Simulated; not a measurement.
**WO₃ at a changed volume — ¹⁷O NMR of the central transition**

Cell: a diffraction structure from the COD, relaxed with PBE at fixed cell and then changed (volume scaled by 0.95).

```cif
data_WO3
_symmetry_space_group_name_H-M 'P6/mmm'
_symmetry_Int_Tables_number 191
_cell_length_a 7.1743
_cell_length_b 7.1743
_cell_length_c 3.8329
_cell_angle_alpha 90.000
_cell_angle_beta 90.000
_cell_angle_gamma 120.000
loop_
_atom_site_label
_atom_site_type_symbol
_atom_site_symmetry_multiplicity
_atom_site_Wyckoff_symbol
_atom_site_fract_x
_atom_site_fract_y
_atom_site_fract_z
W W 3 f 0.5000 0.0000 0.0000
O4 O 3 g 0.5000 0.0000 0.5000
O7 O 6 l 0.2116 0.4231 0.0000
```

One atom of each set is listed.

Level of theory: DFT, PBE, plane waves and PAW (field gradients read without the response of the frozen cores, which leaves them typically 4 to 6 % off), scalar-relativistic, 420 eV cutoff, Γ-centred 4×4×6 k-points, Fermi–Dirac smearing 0.02 eV.

¹⁷O has I = 5/2 and Q = -25.58 mb (Pyykkö 2018); at 18.8 T its Larmor frequency is ν₀ = 108.6 MHz. Only the quadrupole interaction is simulated: positions count from each site's isotropic chemical shift, and J coupling is left out, as are shift anisotropy and dipolar coupling, which fast spinning averages.

Q: Give C_Q, η, the quadrupolar product P_Q = |C_Q|(1 + η²/3)^½, the second-order isotropic shift and the breadth of the pattern (fast magic-angle spinning) for each O site.

A: 

| site | first shell | C_Q (MHz) | η | P_Q (MHz) | δ_QIS (ppm) | breadth (kHz) |
| --- | --- | --- | --- | --- | --- | --- |
| O4 | 2 W at 1.92 Å, angle 180° | -2.39 | 0.03 | 2.39 | -2.92 | 0.686 |
| O7 | 2 W at 1.86 Å, angle 150° | -0.869 | 0.15 | 0.872 | -0.387 | 0.0938 |

δ_QIS = −(ν_Q²/30ν₀²)[I(I+1) − 3/4](1 + η²/3) × 10⁶ ppm with ν_Q = 3|C_Q|/[2I(2I−1)]; it falls as 1/B₀² in ppm, and the breadth as 1/B₀ in kHz.

At O4 V_zz points along the line of its two bonds (within 1°). At O7 V_zz runs parallel to the line that joins its two neighbours (within 1°).

Without spin–orbit coupling the gradients at and beside W can be off by some per cent, at some sites by more. At this changed cell the PBE pressure is 16 GPa. The atoms aren't relaxed in the changed cell (largest force 0.6 eV/Å).

Hardware: 1 thread of Intel Xeon Platinum 8259CL CPU @ 2.50GHz (Skylake/Cascade Lake) (x86_64; 16 cores open to the job, memory cap 3.0 GiB, no GPU), a shared host with a load of 0.3 a core. Wall time 15 s, CPU time 15 s, peak memory 0.52 GiB.
